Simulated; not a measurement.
All numbers below come from an electronic-structure code, DFT PBE, scalar-relativistic, plane waves, PAW. Settings: cutoff 420 eV, Γ-centred meshes spaced at most about 0.3 Å⁻¹, and about 0.25 Å⁻¹ or finer for metals (2π included), Gaussian smearing. Spin is collinear.

Each guess is relaxed in cell and atoms at zero pressure, on a coarse mesh first where it starts far from rest and then on a converged one. The steps can't lower the symmetry of the start, but it can rise. Energies are static (0 K, no zero-point motion).

Two unrelaxed guesses for Zr2Br3Cl:

A.

```xyz
6
Lattice="6.3888 0.0000 0.0000 -3.1944 5.5328 0.0000 0.0000 0.0000 5.2357" Properties=species:S:1:pos:R:3 pbc="T T T"
Zr    0.0000    3.6886    3.6538
Zr    3.1944    1.8443    1.5819
Br   -1.5972    2.7664    0.0000
Br    3.1944    0.0000    0.0000
Br    1.5972    2.7664    0.0000
Cl    0.0000    0.0000    2.6178
```

B.

```xyz
6
Lattice="4.1309 0.0000 0.0000 0.0000 4.1309 0.0000 0.0000 0.0000 9.0152" Properties=species:S:1:pos:R:3 pbc="T T T"
Zr    2.0654    0.0000    6.6639
Zr    0.0000    2.0654    2.3514
Br    2.0654    0.0000    3.4463
Br    0.0000    2.0654    5.5689
Br    0.0000    0.0000    0.0000
Cl    2.0654    2.0654    0.0000
```

Task: Where do they end, and which end is lower?

Result: B ends lower, by 123 meV/atom. A: P-3m1 at 30.8 Å³/atom → P6/mmm at 25.9 Å³/atom; B: P-4m2 at 25.6 Å³/atom → P-4m2 at 26.4 Å³/atom. Counting Br or Cl atoms around Zr (for each partner element, those within 1.25 times its shortest distance or 1.15 times the sum of covalent radii, where it is the nearest in units of that sum or under 1.3), the end of A has Zr 6 and the end of B has Zr 5. End of A. Conventional cell: a = 6.474 Å, c = 4.287 Å. Zr is surrounded by 6 Br at 2.84 Å, 3 Cl at 3.74 Å and 3 Zr at 3.74 Å; around Br lie 4 Zr at 2.84 Å, 4 Br at 3.24 Å and 4 Cl at 3.88 Å; Cl has 6 Zr at 3.74 Å, 12 Br at 3.88 Å and 2 Cl at 4.29 Å. End of B. Conventional cell: a = 4.844 Å, c = 6.757 Å. Around Zr lie 1 Br at 2.64 Å, 2 Br at 2.80 Å and 2 Cl at 2.80 Å; Br on a site of symmetry 2mm is surrounded by 1 Zr at 2.64 Å, 2 Cl at 3.64 Å, 6 Br at 3.64–3.67 Å and 4 Zr at 3.67 Å; Cl is surrounded by 4 Zr at 2.80 Å, 4 Br at 3.43 Å and 4 Br at 3.64 Å; 1 more site not described.

Ends held by symmetry can be saddle points. Neither end is the lowest form computed: that has space group P-6m2 (No. 187) and lies 43 meV/atom below the better end. Another magnetic order may lie lower. Some structure types and database cells were kept out of the candidates from the start, so a known form may be missing.
